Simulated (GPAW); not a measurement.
As:

```
As
1.0
     4.56640    0.00000    0.00000
    -2.28320    3.95462    0.00000
     0.00000    0.00000    2.83374
As
2
Direct
  0.33333 0.66667 0.00000
  0.66666 0.33334 0.00000
```

The cell was built by a generator and needn't be a form met in nature.

* Program: GPAW 26.7.0
* Task: relaxation of cell and atoms
* Functional: revPBE
* Dispersion: D4
* Potentials or basis: the program's PAW data sets (release 1.2.1) made for this functional
* Cutoff: 600 eV
* Basis: pw
* k mesh: 6 × 6 × 8
* Occupations: fermi-dirac, width 0.05 eV
* Spin: no spin polarisation

At the start: pressure -3.4 GPa; volume 25.59 Å³/atom.

Problem. Where does the relaxation end?

Solution. Over 6 steps the energy falls by 24.6 meV/atom and the volume is 23.95 Å³/atom (-6.4 %); space group P6/mmm (No. 191, to 0.05 Å).

Step by step:
```csv
step,energy change (eV),largest force (eV/Å),pressure (GPa),volume (Å³)
1,0.0000,0.0000,-3.44,51.17
2,-0.0164,0.0000,-2.94,50.57
3,-0.0427,0.0000,0.89,47.10
4,-0.0491,0.0000,-0.10,47.98
5,-0.0492,0.0000,-0.09,47.97
6,-0.0492,0.0000,-0.01,47.91
```

Final structure:
```
As
1.0
     4.50281    0.00000    0.00000
    -2.25141    3.89955    0.00000
     0.00000    0.00000    2.72851
As
2
Direct
  0.33333 0.66667 0.00000
  0.66666 0.33334 0.00000
```

Caveat: the real-space grid changes only in steps as the cell moves; pairwise dispersion overbinds metals, which lowers pressure and volume.

The revPBE+D4 cell relaxation behind this (2 atoms in its input) took 1.8 min of wall time on one thread of Arm Neoverse V2. The host was shared with other jobs.
